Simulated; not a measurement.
Theory: DFT PBE, scalar-relativistic, plane waves, PAW. All cells share a 420 eV cutoff and Γ-centred k meshes spaced at most about 0.3 Å⁻¹ (about 0.25 or finer for metals, 2π included). No spin polarisation.

All energies are static (0 K, no zero-point motion).

Problem. Order these relaxed structures of In₃B₂As by energy, lowest first, with the energy over the lowest of them.
1.

```xyz
6
Lattice="6.7533 0.0000 0.0000 -3.3767 5.8485 0.0000 0.0000 0.0000 3.0477" Properties=species:S:1:pos:R:3 pbc="T T T"
In    3.3767    0.0000    1.5238
In   -1.6883    2.9243    1.5238
In    1.6883    2.9243    1.5238
B     0.0000    3.8990    0.0000
B     3.3767    1.9495    0.0000
As    0.0000    0.0000    0.0000
```

2.

```xyz
6
Lattice="5.1161 0.0000 0.0000 -2.5581 4.4307 0.0000 0.0000 0.0000 5.1435" Properties=species:S:1:pos:R:3 pbc="T T T"
In    0.0000    2.9538    2.5718
In    2.5581    1.4769    2.5718
In    0.0000    0.0000    0.0000
B     0.0000    2.9538    0.0000
B     2.5581    1.4769    0.0000
As    0.0000    0.0000    2.5718
```

3.

```xyz
6
Lattice="4.9590 0.0000 0.0000 -2.4795 4.2946 0.0000 0.0000 0.0000 5.9827" Properties=species:S:1:pos:R:3 pbc="T T T"
In    0.0000    0.0000    0.0000
In    0.0000    2.8631    2.9914
In    0.0000    2.8631    0.0000
B     2.4795    1.4315    5.1751
B     2.4795    1.4315    0.8076
As    0.0000    0.0000    2.9914
```

Solution. 1 (0 meV/atom), 3 (80 meV/atom), 2 (127 meV/atom). Forms: cell 1 P6/mmm; cell 3 P-6m2; cell 2 P6/mmm. Cell 3 holds B–B pairs (shortest 1.62 Å) (bonds between like non-metal atoms; other contacts aren't counted). All come from invented guesses. The lowest form computed isn't among them: it has space group P-3m1 (No. 164), 18.2 Å³/atom and lies 200 meV/atom below the best shown. Even the lowest of the cells shown lies +0.96 eV/atom against the elements.

Cells relaxed within their symmetry can be saddle points. Some candidate types were left out of the draw beforehand, so a known form may be missing.
